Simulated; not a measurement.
## MnAs, a known structure type with other elements, at an estimated volume

```yaml
crystal:
  lattice:
    - [0.00000, 2.64847, 2.64847]
    - [2.64847, 0.00000, 2.64847]
    - [2.64847, 2.64847, 0.00000]
  atoms:
    - { symbol: Mn, position: [0.00000, 0.00000, 0.00000] }
    - { symbol: As, position: [0.50000, 0.50000, 0.50000] }
```

Method: PBE, with U_eff = 2.44 eV on Mn d (all-electron-ortho-atomic projectors), collinear spin; PAW, plane waves to 420 eV, 6×6×6 Γ-centred mesh, fermi-dirac occupations (width 0.1 eV), atoms fixed.

Magnetic state (reached from a saved solution, and it need not be the lowest): Mn1 up.

Q: How large are the moments?

A: Mn1 +4.27 μB of spin moment in Bader basins; net size 4.02 μB a cell.

Q: What does the stress say?

A: The pressure is 1.0 GPa (compression positive), so with the atoms held at these fractions the cell would first expand.

Q: Describe some of the short contacts.

A: Mn–As at 2.65 Å: least valence density 0.31 e/Å³ and ELF 0.32 there. Both are smooth PAW fields, read partly inside the augmentation spheres.

Q: Metal or insulator?

A: It is a metal, with about 0.6 states/eV a cell as the mean within 0.25 eV of the Fermi level, mostly As p (77 %) and Mn d (13 %).

Q: How is the charge shared?

A: Bader charges in e: Mn +0.90, As -0.90. In the mean Mn gives up most and As takes most.

Origin: a known structure type with other elements, at an estimated volume, so it need not be a known compound. Caveats: the k mesh is coarse if the cell is a metal.

The run behind this (2 atoms in its input) took 14 s of wall time on one thread (processor not recorded). The program was a development build.
